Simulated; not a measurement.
The elements of this relaxed trial crystal are hidden behind letters.

```
lattice vectors (Å)
  -3.0267    3.0267    3.0267
   3.0267   -3.0267    3.0267
   3.0267    3.0267   -3.0267
fractional positions
X 0.0000 0.0000 0.0000
Z 0.0000 0.5000 0.5000
Z 0.5000 0.0000 0.5000
Z 0.5000 0.5000 0.0000
```

Computed with DFT PBE, scalar-relativistic, plane waves, PAW. The final run on the 4-atom cell used 420 eV, a Γ-centred 6×6×6 mesh, 0.02 eV smearing and no spin polarisation.

| Item | Value |
| --- | --- |
| Space group | Im-3m (No. 229) |
| Conventional cell | a = 6.053 Å |
| Volume per atom | 27.73 Å³ |
| Density | 3.67 g/cm³ |
| Formation energy | −1.731 eV/atom |
| Gap on the 6×6×6 mesh of the 4-atom cell | 1.12 eV |

Energies are uncorrected and count from the elements' standard states at the same level.

Q: X is a lanthanide and Z is a p-block element of period 3. Which elements are they?

A: X = La, Z = Cl, so the formula is LaCl3. Density times volume gives a mean mass of 3.67 × 27.73/1.6605 = 61.3 u per atom, and this set has 61.3 u. Around La lie 6 Cl at 3.03 Å; Cl has 2 La at 3.03 Å and 4 Cl at 3.03 Å. Other sets within the hints have nearly the same mass, so mass alone doesn't settle it; this one was computed.

Kohn–Sham gaps at this level usually fall short of measured ones. Symmetry constrained the relaxation, so the result can be a saddle point. Another cell of LaCl3 relaxed alike, in Fm-3m, lies 0.35 eV/atom lower, so this cell isn't the stable form at this level.

Wall-clock times with 4 atoms in the input, where recorded: PBE single point, 8.6 s; PBE cell relaxation (3 runs), 21 s to 1.7 min each. They ran on one thread of Arm Neoverse N1. Launch command: `dft run input.yaml --threads 1 --pin off --max-ram 2560MiB --backend cpu --events-out ev --progress --plain --runs-dir out`. Each time covers all that its run computed. The hosts were shared, and the program was a development build.
